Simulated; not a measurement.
**WC-type ThP**

Level of theory: DFT, PBE, scalar-relativistic, no spin polarisation; plane waves to 420 eV with PAW datasets, Γ-centred 10×10×10 mesh, 0.05 eV Gaussian smearing. The datasets are the program's generated set soft_2.

```
Th P
1.0
     3.95100    0.00000    0.00000
    -1.97550    3.42166    0.00000
     0.00000    0.00000    3.75763
Th P
1 1
Direct
  0.00000 0.00000 0.00000
  0.66667 0.33333 0.50000
```

The start was a prototype's sites filled with these elements. The Crystallography Open Database lists the compound in space group Fm-3m (rock salt), so this is a trial structure.

The geometry was relaxed with PBE and stays fixed; the gap of the first row includes a band path, the others are on their meshes. A negative pressure means that the level wants a smaller cell.

```csv
level,k-mesh,gap (eV),P (GPa),f electrons (Löwdin),rough cost (core-min)
PBE,10×10×10,metal,0.0,0.52,–
```

Q: And under r²SCAN (10×10×10, 500 eV): gap, pressure?

A: Gap zero (metallic), pressure 0.7 GPa; cost roughly 18 core-seconds.

Q: What do the gap and the pressure become under LDA (10×10×10)?

A: Gap zero (metallic), pressure -4.7 GPa; cost roughly 7 core-seconds.

Q: What do the gap and the pressure become under PBEsol (10×10×10)?

A: Gap zero (metallic), pressure -3.2 GPa; cost of the order of 6 core-seconds.

Q: Give the gap and the pressure for PBE with spin–orbit coupling (10×10×10).

A: Gap zero (metallic), pressure -0.3 GPa; cost of the order of 40 core-seconds.

**Why the levels differ.**

To first order a pressure P at this geometry moves the equilibrium volume by ΔV/V ≈ P/B0, with B0 = 94 GPa from PBE's equation of state: PBE with spin–orbit coupling −0.29/94.5 = −0.3 %, about 25.3 Å³/atom; r²SCAN 0.68/94.5 = +0.7 %, about 25.6 Å³/atom; PBEsol −3.25/94.5 = −3.4 %, about 24.5 Å³/atom; LDA −4.75/94.5 = −5.0 %, about 24.1 Å³/atom (from 25.40). These are estimates, not relaxations.

The pressures rise from LDA over PBEsol to PBE. The gradient terms favour an uneven density and so weaken the binding; PBEsol's are smaller than PBE's, and LDA has none.

The cell is a metal with an odd number of electrons, and spin polarisation wasn't tried.

Pressures are a third of the stress tensor's trace; costs are rough, on shared cores (Arm Neoverse V2).
